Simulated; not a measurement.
# TiSSe: the cell at several levels of theory, part 2 of 2

The system is TiSSe as a Janus 2H monolayer, a generated structure that needn't be the ground state.

Plane waves.

### Step 3. Relaxation with r2SCAN

Start: the result of step 2.

Contents of input.yaml:

```yaml
crystal:
  lattice:
    - [3.4198207761, 0.0, 0.0]
    - [-1.709910388, 2.9616516685, 0.0]
    - [0.0, 0.0, 30.7862654008]
  atoms:
    - { symbol: Ti, position: [0.3333333333, 0.6666666667, 0.2954607977] }
    - { symbol: S, position: [0.6666666667, 0.3333333333, 0.3413910728] }
    - { symbol: Se, position: [0.6666666667, 0.3333333333, 0.240162592] }
  periodic: [true, true, false]
kpoints:
  mp_grid: { grid: [12, 12, 1] }
hamiltonian:
  xc: r2scan
scf:
  occupations: { method: fermi_dirac, width: 0.02 }
relax:
  f_tol: 0.005
  cell: {}
```

On the command line:

```console
> dft run input.yaml --threads 4 --pin off --max-ram 5529MiB --backend cpu --events-out ev --progress --plain --runs-dir out
```

Standard output, shortened:

```text
Warning: RAYON_NUM_THREADS=4 ignored (pool sized by the plan → 4); use --threads N
[...]
Pseudopotentials: kind: paw
Pseudopotential: Ti, paw, valence charge 12, recommended cutoff 500 eV (meta_gga), Ti.paw
Pseudopotential: S, paw, valence charge 6, recommended cutoff 500 eV (meta_gga), S.paw
Pseudopotential: Se, paw, valence charge 16, recommended cutoff 500 eV (meta_gga), Se.paw
Functional definition: r2SCAN
[...]
Crystal: 3 atoms, lattice volume = 311.813 Å³
Basis set: ecut = 500 eV, 7973 PW (Γ), exchange–correlation on 100×100×900 points (64 copies of the dense FFT grid, shifted against one another)
Bands: 21, of which v1, the nominal top of the filled ones, is band 17 counted from 1 (16 counted from 0)
Symmetry: 6 space group operations
Space group: P3m1 (ITA 156), of the structure as read, at distance tolerance 6.8e-5 Å
k-points: 19 of 144 (time reversal used)
[...]
  atom   2  S     -0.00000000    -0.00000000    -0.00156621
  atom   3  Se     0.00000000    -0.00000000     0.00009283
[...]
--- 2D stress c σ (N/m, compression-positive) ---
       -0.007961      -0.000000       0.000000
       -0.000000      -0.007961       0.000000
        0.000000       0.000000      -0.000000
  P = ½ c Tr σ = -0.0080 N/m
--- Relaxed structure (5 steps of the walk, 4 accepted, 1 SCFs on fresh bases) ---
  F+E_penalty+E_count = -8892.04433517 eV   max|allowed force component| = 1.553e-3 eV/Å   (the final SCF, on the basis selected at the relaxed cell)
  cell:  # Å, volume = 312.2741 Å³
    - [3.422348174256338, -2.8888878694941566e-11, 5.120152736259299e-82]
    - [-1.7111740871031507, 2.9638404595157257, -7.605686108780236e-83]
    - [4.60931701839687e-81, 1.8705820131955048e-81, 30.7862654008]
  atoms:
    - { symbol: Ti, position: [0.33333333333333326, 0.6666666666666666, 0.2951734809104529] }
    - { symbol: S, position: [0.6666666666666666, 0.3333333333333333, 0.3410716802447135] }
    - { symbol: Se, position: [0.6666666666666666, 0.3333333333333333, 0.24076930134483351] }
```

Run time: 53 s. Hardware: 4 threads of Arm Neoverse V1, shared host; peak memory 1 GiB.

Step by step:

| step | energy change (meV/atom) | largest force (eV/Å) | area (Å²/atom) |
| --- | --- | --- | --- |
| 1 | 0.0 | 0.3084 | 3.376 |
| 2* | 2.2 | 0.4650 | 3.405 |
| 3 | -1.4 | 0.0370 | 3.383 |
| 4 | -1.4 | 0.0157 | 3.382 |
| 5 | -1.4 | 0.0016 | 3.381 |
| 6 | -1.4 | 0.0016 | 3.381 |

A star marks a trial step that the optimiser took back.

The table lists every geometry solved, with passes on a fresh basis, whose energies don't compare exactly with the rows above.

```
                       before  after    change
                a (Å)   3.420  3.422   +0.07 %
       area (Å²/atom)   3.376  3.381   +0.15 %
shortest distance (Å)   2.429  2.429   +0.03 %
        thickness (Å)   3.116  3.088  -0.029 Å
```

### Step 4. Relaxation with PBEsol

Start: the result of step 2.

Changes to input.yaml since step 3:

```diff
@@ -13,3 +13,3 @@
 hamiltonian:
-  xc: r2scan
+  xc: pbesol
 scf:
```

On the command line:

```console
> dft run input.yaml --threads 4 --pin off --max-ram 5529MiB --backend cpu --events-out ev --progress --plain --runs-dir out
```

Standard output, shortened:

```text
Warning: RAYON_NUM_THREADS=4 ignored (pool sized by the plan → 4); use --threads N
[...]
[... 4 set-up lines as earlier in the session ...]
Functional definition: PBEsol
[...]
Crystal: 3 atoms, lattice volume = 311.813 Å³
Basis set: ecut = 420 eV, 6103 PW (Γ), exchange–correlation on 48×48×432 points (8 copies of the dense FFT grid, shifted against one another)
Bands: 21, of which v1, the nominal top of the filled ones, is band 17 counted from 1 (16 counted from 0)
[... 2 set-up lines as earlier in the session ...]
k-points: 19 of 144 (time reversal used)
[...]
  atom   2  S     -0.00000000    -0.00000000    -0.00001393
  atom   3  Se    -0.00000000    -0.00000000    -0.00006771
[...]
--- 2D stress c σ (N/m, compression-positive) ---
        0.000532       0.000000       0.000000
        0.000000       0.000532       0.000000
        0.000000       0.000000       0.000000
  P = ½ c Tr σ = 0.0005 N/m
--- Relaxed structure (6 steps of the walk, 6 accepted, 1 SCFs on fresh bases) ---
  F+E_penalty+E_count = -8786.30543279 eV   max|allowed force component| = 8.095e-5 eV/Å   (the final SCF, on the basis selected at the relaxed cell)
  cell:  # Å, volume = 301.1653 Å³
    - [3.360923493570924, -2.8370377800198197e-11, -4.5964098412776395e-81]
    - [-1.6804617467608924, 2.9106451256225503, 8.320529071480769e-82]
    - [-4.137827755583625e-80, -1.5240598847037117e-80, 30.7862654008]
  atoms:
    - { symbol: Ti, position: [0.3333333333333333, 0.6666666666666665, 0.29539615007429165] }
    - { symbol: S, position: [0.6666666666666666, 0.33333333333333326, 0.3412505203385862] }
    - { symbol: Se, position: [0.6666666666666666, 0.33333333333333326, 0.24036779208712195] }
```

Wall time 23 s (4 threads of Arm Neoverse V1, shared host); peak memory 0.52 GiB.

The steps:

| step | energy change (meV/atom) | largest force (eV/Å) | area (Å²/atom) |
| --- | --- | --- | --- |
| 1 | 0.0 | 0.2921 | 3.376 |
| 2 | -8.2 | 0.1788 | 3.281 |
| 3 | -8.3 | 0.1251 | 3.238 |
| 4 | -8.9 | 0.0223 | 3.260 |
| 5 | -8.9 | 0.0052 | 3.261 |
| 6 | -8.9 | 0.0001 | 3.261 |
| 7 | -8.9 | 0.0001 | 3.261 |

The table lists every geometry solved, with passes on a fresh basis, whose energies don't compare exactly with the rows above.

|  | before | after | change |
| --- | --- | --- | --- |
| a (Å) | 3.420 | 3.361 | -1.72 % |
| area (Å²/atom) | 3.376 | 3.261 | -3.41 % |
| shortest distance (Å) | 2.429 | 2.400 | -1.19 % |
| thickness (Å) | 3.116 | 3.106 | -0.011 Å |

### Step 5. Relaxation with LDA

It starts from the cell of step 2.

Changes to input.yaml since step 4:

```diff
@@ -13,3 +13,3 @@
 hamiltonian:
-  xc: pbesol
+  xc: lda
 scf:
```

On the command line:

```console
> dft run input.yaml --threads 4 --pin off --max-ram 5529MiB --backend cpu --events-out ev --progress --plain --runs-dir out
```

Standard output, shortened:

```text
Warning: RAYON_NUM_THREADS=4 ignored (pool sized by the plan → 4); use --threads N
[...]
[... 4 set-up lines as earlier in the session ...]
Functional definition: SPW92
[...]
Crystal: 3 atoms, lattice volume = 311.813 Å³
Basis set: ecut = 420 eV, 6103 PW (Γ)
Bands: 21, of which v1, the nominal top of the filled ones, is band 17 counted from 1 (16 counted from 0)
[... 2 set-up lines as earlier in the session ...]
k-points: 19 of 144 (time reversal used)
[...]
SCF iter   1: F=—  HF=-8706.317631 eV  |F-HF|=—  |Δ(HF+E_count)|=         —  Δρ=5.10e-3  dr2=7.00e-1  ethr=1.77e-3  ⟨swp⟩=14.0  Hψ=2959  notcnv=0
[...]
  atom   2  S     -0.00000000    -0.00000000    -0.00045158
  atom   3  Se    -0.00000000    -0.00000000     0.00005144
[...]
--- 2D stress c σ (N/m, compression-positive) ---
       -0.005731       0.000000      -0.000000
        0.000000      -0.005731       0.000000
       -0.000000       0.000000      -0.000000
  P = ½ c Tr σ = -0.0057 N/m
--- Relaxed structure (6 steps of the walk, 6 accepted, 1 SCFs on fresh bases) ---
  F+E_penalty+E_count = -8706.33648393 eV   max|allowed force component| = 3.775e-4 eV/Å   (the final SCF, on the basis selected at the relaxed cell)
  cell:  # Å, volume = 294.9182 Å³
    - [3.325882925708107, -2.807459156905051e-11, -5.5148238179851345e-81]
    - [-1.6629414628297403, 2.88029910369017, 4.393991831300315e-81]
    - [-4.964611914313675e-80, 1.7012190992943796e-80, 30.7862654008]
  atoms:
    - { symbol: Ti, position: [0.3333333333333333, 0.6666666666666666, 0.2954138990412136] }
    - { symbol: S, position: [0.6666666666666666, 0.3333333333333333, 0.3409522354316377] }
    - { symbol: Se, position: [0.6666666666666666, 0.3333333333333333, 0.24064832802714847] }
```

Run time: 23 s. Hardware: 4 threads of Arm Neoverse V1, shared host; peak memory 0.53 GiB.

Step by step:

| step | energy change (meV/atom) | largest force (eV/Å) | area (Å²/atom) |
| --- | --- | --- | --- |
| 1 | 0.0 | 0.5679 | 3.376 |
| 2 | -22.1 | 0.4078 | 3.230 |
| 3 | -23.8 | 0.1849 | 3.153 |
| 4 | -25.4 | 0.0405 | 3.193 |
| 5 | -25.4 | 0.0147 | 3.192 |
| 6 | -25.4 | 0.0003 | 3.193 |
| 7 | -25.2 | 0.0004 | 3.193 |

The table lists every geometry solved, with passes on a fresh basis, whose energies don't compare exactly with the rows above.

|  | before | after | change |
| --- | --- | --- | --- |
| a (Å) | 3.420 | 3.326 | -2.75 % |
| area (Å²/atom) | 3.376 | 3.193 | -5.42 % |
| shortest distance (Å) | 2.429 | 2.378 | -2.10 % |
| thickness (Å) | 3.116 | 3.088 | -0.028 Å |

### Step 6. HSE06: cell and atoms

Start: the result of step 3.

Contents of input.yaml:

```yaml
crystal:
  lattice:
    - [3.4223481743, 0.0, 0.0]
    - [-1.7111740871, 2.9638404595, 0.0]
    - [0.0, 0.0, 30.7862654008]
  atoms:
    - { symbol: Ti, position: [0.3333333333, 0.6666666667, 0.2951734809] }
    - { symbol: S, position: [0.6666666667, 0.3333333333, 0.3410716802] }
    - { symbol: Se, position: [0.6666666667, 0.3333333333, 0.2407693013] }
  periodic: [true, true, false]
kpoints:
  mp_grid: { grid: [6, 6, 1] }
hamiltonian:
  xc: hse06
scf:
  occupations: { method: fermi_dirac, width: 0.02 }
relax:
  f_tol: 0.005
  cell: {}
```

On the command line:

```console
> dft run input.yaml --threads 4 --pin off --max-ram 5529MiB --backend cpu --events-out ev --progress --plain --runs-dir out
```

Standard output, shortened:

```text
Warning: RAYON_NUM_THREADS=4 ignored (pool sized by the plan → 4); use --threads N
[...]
[... 4 set-up lines as earlier in the session ...]
Functional definition: HSE06
[...]
Crystal: 3 atoms, lattice volume = 312.274 Å³
Basis set: ecut = 420 eV, 6103 PW (Γ), exchange–correlation on 48×48×432 points (8 copies of the dense FFT grid, shifted against one another)
Bands: 21, of which v1, the nominal top of the filled ones, is band 17 counted from 1 (16 counted from 0)
[... 2 set-up lines as earlier in the session ...]
k-points: 7 of 36 (time reversal used)
[...]
  the weakly bound empty levels are not read free of the cell's end (exact_exchange)
  guard bands above this table: 2 of the run's 21 bands. The solve was not asked for them (output.publish_guard_bands: true or output.eigenvalues: true publishes all)
--- Relaxed structure (5 steps of the walk, 4 accepted, 1 SCFs on fresh bases) ---
  F+E_penalty+E_count = -8875.72561237 eV   max|allowed force component| = 4.636e-4 eV/Å   (the final SCF, on the basis selected at the relaxed cell)
  cell:  # Å, volume = 310.0427 Å³
    - [3.4100984381243267, -2.8764174956668133e-11, -7.167944353642833e-82]
    - [-1.7050492190372528, 2.9532318768356856, 1.395497439872164e-81]
    - [-6.448035851667719e-81, 1.077265902932833e-80, 30.7862654008]
  atoms:
    - { symbol: Ti, position: [0.33333333333333337, 0.6666666666666666, 0.29502677365063723] }
    - { symbol: S, position: [0.6666666666666667, 0.3333333333333333, 0.34081835626523455] }
    - { symbol: Se, position: [0.6666666666666667, 0.3333333333333333, 0.2411693324841282] }
```

Wall time 6.8 min (4 threads of Arm Neoverse V1, shared host); peak memory 3.9 GiB.

The steps:

| step | energy change (meV/atom) | largest force (eV/Å) | area (Å²/atom) |
| --- | --- | --- | --- |
| 1 | 0.0 | 0.2574 | 3.381 |
| 2* | 0.3 | 0.3283 | 3.374 |
| 3 | -1.3 | 0.0225 | 3.361 |
| 4 | -1.3 | 0.0133 | 3.357 |
| 5 | -1.3 | 0.0005 | 3.357 |
| 6 | -1.3 | 0.0005 | 3.357 |

A star marks a trial step that the optimiser took back.

The table lists every geometry solved, with passes on a fresh basis, whose energies don't compare exactly with the rows above.

```
                       before  after    change
                a (Å)   3.422  3.410   -0.36 %
       area (Å²/atom)   3.381  3.357   -0.71 %
shortest distance (Å)   2.429  2.421   -0.32 %
        thickness (Å)   3.088  3.068  -0.020 Å
```

### Step 7. The cells side by side

This closing draws on all 2 parts.

| level | a (Å) | area (Å²/atom) | SCF geometries |
| --- | --- | --- | --- |
| PBE | 3.420 | 3.376 | 8 |
| r2SCAN | 3.422 | 3.381 | 6 |
| PBEsol | 3.361 | 3.261 | 7 |
| LDA | 3.326 | 3.193 | 7 |
| HSE06 | 3.410 | 3.357 | 6 |

In words: From the start to the first minimum the area moved by -8.6 %. The area runs from LDA (least) to r2SCAN (most), a spread of 5.9 %, or 2.9 % in length if all axes shared it alike. LDA's area lies 5.4 % below PBE's. The meshes differ: PBE 12×12×1, r2SCAN 12×12×1, PBEsol 12×12×1, LDA 12×12×1, HSE06 6×6×1.
